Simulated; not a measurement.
The calculation used DFT PBE, scalar-relativistic, plane waves, PAW. All cells share a 420 eV cutoff and Γ-centred k meshes spaced at most about 0.3 Å⁻¹ (about 0.25 or finer for metals, 2π included). No spin polarisation.

All energies are static (0 K, no zero-point motion).

Question: Which of these relaxed structures of TeSe3 is the lowest in energy?
A.

```
Te Se
1.0
     2.95136    0.00000    0.00000
     0.00000    2.95136    0.00000
     0.00000    0.00000   11.87144
Te Se
1 3
Direct
  0.00000 0.00000 0.00000
  0.00000 0.00000 0.27472
  0.00000 0.00000 0.50000
  0.00000 0.00000 0.72528
```

B.

```
Te Se
1.0
     4.46477    0.00000    0.00000
     0.00000    4.46477    0.00000
     0.00000    0.00000    4.46477
Te Se
1 3
Cartesian
  0.0000 0.0000 0.0000
  0.0000 2.2324 2.2324
  2.2324 0.0000 2.2324
  2.2324 2.2324 0.0000
```

Answer: A. The other, B, lies 0.42 eV/atom higher. Forms: A P4/mmm; B Pm-3m. Counting Se atoms around Te (those within 1.25 times the shortest such distance or 1.15 times the sum of covalent radii; the shortest distance is added where it is long for a bond): A has Te 2 from 3.3 Å; B has Te 12 from 3.2 Å. A holds Te–Te nets (shortest 2.95 Å); in B the shortest Te–Te distance is 4.46 Å. Both come from invented guesses. The lowest form computed isn't among them: it has space group Cmmm (No. 65), 25.1 Å³/atom and lies 66 meV/atom below the best shown. Even the lowest of the cells shown lies +0.20 eV/atom against the elements.

Spin–orbit coupling, which can matter for Te, is left out. Cells relaxed within their symmetry can be saddle points. Some types were kept out of the candidates beforehand, so the set may lack a known form.
